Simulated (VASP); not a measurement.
A run of VASP 6.6.1:

INCAR

```
SYSTEM = W2C3
PREC     = Accurate       ! precision mode
ENCUT    = 520            ! plane-wave cutoff, eV
EDIFF    = 1E-7           ! SCF threshold, eV
ISMEAR   = 1              ! smearing method
SIGMA    = 0.1            ! smearing width, eV
LREAL    = .FALSE.        ! projectors in reciprocal space
LASPH    = .TRUE.         ! aspherical terms in the spheres
NELM     = 120            ! most SCF steps
ALGO     = Fast           ! electronic algorithm
ISIF     = 2              ! what is computed and relaxed
LWAVE    = .FALSE.        ! write WAVECAR
LCHARG   = .FALSE.        ! write CHGCAR
LDIPOL   = .TRUE.       
IDIPOL   = 3            
DIPOL    = 0.5 0.5 0.500
GGA      = PE             ! functional
IBRION   = 2              ! ionic algorithm
NSW      = 90             ! ionic steps
EDIFFG   = -0.02          ! ionic threshold
KPAR     = 2
```

File KPOINTS:

```
regular mesh
0
G
  13 13 1
  0 0 0
```

Contents of POSCAR:

```
W2C3
1.0
    1.4613884900      2.5311991400      0.0000000000
   -2.9227769700      0.0000000000      0.0000000000
    0.0000000000      0.0000000000     19.8544543700
C W
3 2
Selective dynamics
Direct
    0.6666670000      0.3333330000      0.3563432100  F F F
    0.6666670000      0.3333330000      0.5000000000  T T T
    0.6666670000      0.3333330000      0.6436567900  T T T
    0.0000000000      0.0000000000      0.4281716000  T T T
    0.0000000000      0.0000000000      0.5718284000  T T T
```

Potentials or basis: VASP PAW PBE potentials, release 64 (C, W_sv).

Run with:

```console
$ cat potpaw_PBE.64/C/POTCAR potpaw_PBE.64/W_sv/POTCAR > POTCAR
$ mpirun -np 2 vasp_std > vasp.out
```

Hardware: 2 MPI ranks on AMD EPYC 7R13 Processor (Zen 3) (shared host).

**Question.** Estimate the wall time of this run.

**Answer.** Wall time 15 min on 2 MPI ranks on AMD EPYC 7R13 Processor (Zen 3), with other jobs on the host, peak memory 0.3 GiB a rank. Counts: scf iterations 239, k points 21, ion steps 14.
